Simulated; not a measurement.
PtRh:

```
CELL_PARAMETERS angstrom
0.00000 2.43486 2.43486
2.43486 0.00000 2.43486
2.43486 2.43486 0.00000
ATOMIC_POSITIONS crystal
Rh 0.50000 0.50000 0.50000
Pt 0.00000 0.00000 0.00000
```

The cell was built by a generator and needn't be a form met in nature.

```yaml
Program: an electronic-structure code
Task: relaxation of cell and atoms
Functional: PBE
Dispersion: D4
Potentials_or_basis: built-in PAW
Cutoff: "420 eV (not typed: the program's choice for these potentials)"
k_mesh: 9 × 9 × 9
Occupations: fermi-dirac, width 0.05 eV
Spin: no spin polarisation
```

At the start: volume 14.44 Å³/atom.

Question: How do energy, volume and symmetry change on relaxing?

Answer: It ends after 5 steps and the volume is 16.74 Å³/atom (+16.0 %); space group Fm-3m (No. 225, to 0.05 Å).

Step by step:
```csv
step,energy change (eV),largest force (eV/Å),volume (Å³)
1,0.0000,0.0000,28.87
2,-0.5439,0.0000,33.30
3,-0.5444,0.0000,33.44
4,-0.5444,0.0000,33.48
5,-0.5474,0.0000,33.48
```

Final structure:
```
CELL_PARAMETERS angstrom
0.00000 2.55811 2.55811
2.55811 0.00000 2.55811
2.55811 2.55811 0.00000
ATOMIC_POSITIONS crystal
Rh 0.50000 0.50000 0.50000
Pt 0.00000 0.00000 0.00000
```

Caveat: the volume moved by over 15 %; the plane-wave basis is chosen anew once the cell has moved, so the energies of steps on either side of that aren't comparable; pairwise dispersion overbinds metals, which lowers pressure and volume.

The PBE+D4 cell relaxation behind this (2 atoms in its input) took 4 s on 2 threads of Arm Neoverse V2, with a peak memory of 0.32 GiB. Command: `dft run input.yaml --threads 2 --pin off --max-ram 5632MiB --backend cpu --events-out ev --progress --plain --runs-dir out`. The host was shared, and the program was a development build.
